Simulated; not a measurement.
Sn₃Br: competing structures

Method: DFT PBE, scalar-relativistic, plane waves, PAW. All cells share a 420 eV cutoff and Γ-centred k meshes spaced at most about 0.3 Å⁻¹ (about 0.25 or finer for metals, 2π included). No spin polarisation.

Energies over the elements count from the elements' standard structures at the same level, with no fitted energy shifts. The references include grey tin and crystalline Br.

Temperature and zero-point effects are left out. The comparison covers the computed candidates alone. The k mesh leaves some 4 meV/atom of noise in the energy of each metallic cell. In P6/mmm, Pm-3m at 28.6 Å³/atom, Pm-3m at 47.1 Å³/atom an odd number of electrons in the primitive cell allows no gap without spin; a larger cell or a magnetic state could open one. The reference form of Br is held partly by dispersion forces, which this level lacks.

Invented guesses were relaxed alike, and ends that match in structure were merged. ΔE counts from the first row. Coordination counts Sn atoms around Br (those within 1.25 times the shortest such distance or 1.15 times the sum of covalent radii; the shortest distance is added where it is long for a bond). The ends were matched against large subsets of the Crystallography Open Database and the Materials Project, so a missing match doesn't prove that a structure is unreported.

```csv
#,reached from,type and space group,atoms,Å³/atom,coordination,ΔE (meV/atom),gap on mesh (eV),in databases
1,random cell,P6/mmm (No. 191),4,29.6,Br 6 from 3.2 Å,0,0.00,no match
2,NaIn3 type (P6_3/mmc),P6_3/mmc (No. 194),8,28.6,Br 12 from 3.4 Å,89,0.00,no match
3,SnMo3 type (Pm-3n),Pm-3n (No. 223),8,29.4,Br 12 from 3.4 Å,117,0.00,no match
4,LuTl3 type (Pm-3m),Pm-3m (No. 221),4,28.6,Br 12 from 3.4 Å,122,0.00,no match
5,ReO3 type (Pm-3m),"anti-ReO3, Pm-3m (No. 221)",4,47.1,Br 6,837,0.00,no match
```

The lowest: Space group P6/mmm (No. 191), hexagonal, a = 6.481 Å, c = 3.255 Å. Sn has 6 Sn at 3.24–3.26 Å and 2 Br at 3.24 Å; around Br lie 6 Sn at 3.24 Å and 2 Br at 3.26 Å. Its energy over the elements is −0.01 eV/atom. The formation energy is too near zero to say whether this cell lies below the elements. An observed structure of this formula, if there is one, may be missing.

Space group P6/mmm (No. 191). a = 6.481 Å, b = 6.481 Å, c = 3.255 Å, α = 90.00°, β = 90.00°, γ = 120.00°
```csv
atom,site,symmetry,x,y,z
Sn,3f,mmm,0.5000,0.0000,0.0000
Br,1a,6/mmm,0.0000,0.0000,0.0000
```

The second: Space group P6_3/mmc (No. 194), hexagonal, a = 6.774 Å, c = 5.753 Å. Sn has 8 Sn at 3.26–3.51 Å and 4 Br at 3.39–3.52 Å; Br is surrounded by 12 Sn at 3.39–3.52 Å. Counting Sn atoms around Br, the first has Br 6 from 3.2 Å and the second has Br 12 from 3.4 Å. Cells relaxed within their symmetry can be saddle points. Some candidate types were left out of the draw beforehand, so a known form may be missing.
